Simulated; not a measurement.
# LaBi: the band gap up the ladder of functionals

An exercise on one series of results from a longer session: the logs are not shown, and one member is left open.

Code: an electronic-structure code. PAW datasets, plane waves. No spin polarisation. The prototype was imposed, so other structures may be more stable.

## The system as given

The cell was relaxed beforehand with r2SCAN.

In-plane lattice: a = 5.394 Å, b = 5.394 Å, γ = 120.0°; thickness between the outer nuclei 0.00 Å. Around La lie 3 Bi at 3.11 Å; around Bi lie 3 La at 3.11 Å.

Structure file:

```
La Bi
1.0
     5.39406    0.00000    0.00000
    -2.69703    4.67139    0.00000
     0.00000    0.00000   24.60000
La Bi
1 1
Cartesian
  0.0000 3.1143 8.1983
  2.6970 1.5571 8.2017
```
The sheet repeats along a and b alone.

Set-up of the first run:

File input.yaml:

```yaml
crystal:
  lattice:
    - [5.3940616698, 0.0, 0.0]
    - [-2.6970308349, 4.6713944356, 0.0]
    - [0.0, 0.0, 24.6]
  atoms:
    - { symbol: La, position: [0.3333333333, 0.6666666667, 0.3332649605] }
    - { symbol: Bi, position: [0.6666666667, 0.3333333333, 0.3334017062] }
  periodic: [true, true, false]
kpoints:
  mp_grid: { grid: [6, 6, 1] }
  band_path:
    path:
      - [0, 0, 0]
      - [0.5, 0, 0]
      - [0.3333333333333, 0.3333333333333, 0]
      - [0, 0, 0]
    npoints: 10
hamiltonian:
  xc: pbe
scf:
  occupations: { method: fermi_dirac, width: 0.02 }
  n_extra_bands: 4
output:
  forces: true
  stress: true
  eigenvalues: true
```

Launch:

```sh
dft run input.yaml --threads 2 --pin off --max-ram 18432MiB --backend cpu --events-out ev --progress --plain --runs-dir out
```

Among the steps run: PBE band path; Single point with r2SCAN; HSE06; PBE+SOC; Single point with PBE0; LDA; HSE06+SOC; r2SCANh; Single point with Hartree-Fock.

One table of the session follows, with a row left open; its other results are not shown here.

| level | gap (eV) |
| --- | --- |
| PBE | 1.26 |
| r2SCAN | 1.66 |
| HSE06 | 1.93 |
| PBE+SOC | 1.01 |
| PBE0 | 2.61 |
| LDA | 1.17 |
| HSE06+SOC | 1.65 |
| r2SCANh | ? |
| Hartree-Fock | 6.05 |

Q: Estimate the row for r2SCANh from the others.

**Answer.** gap (eV): 2.14. In the column «gap (eV)» it lies between HSE06 (1.93) and PBE0 (2.61).

What this shows: PBE+SOC gives the least gap, 1.01 eV, and Hartree-Fock the largest, 6.05 eV. Against HSE06, PBE is short by 0.67 eV, at 65 % of it, and r2SCAN 86 %. PBE0 lies 0.67 eV above HSE06, which differs from it by screening the long-range exchange. The levels disagree on whether the gap is direct.

Caveats from the session: Warnings in the runs' records: stress exchange threshold loose, stress scf threshold loose.

Timing: 9 timed runs behind this (inputs of 2 atoms) took 4.7 s to 2.5 min of wall time each (median 65 s), on 2 threads of AMD EPYC 7R13 (Zen 3), plus one NVIDIA H100 GPU for 6 of the runs. Of these: LDA single point, 4.7 s on 2 threads; PBE band structure, 7.6 s on 2 threads; r2SCAN single point, 13 s on 2 threads; PBE0 single point, 65 s on one NVIDIA H100 GPU, with 2 threads; HSE06 single point, 1.8 min on one NVIDIA H100 GPU, with 2 threads; r2SCANh single point, 1.9 min on one NVIDIA H100 GPU, with 2 threads. This isn't a like-for-like benchmark. The hosts were shared with other jobs. The program was a development build.
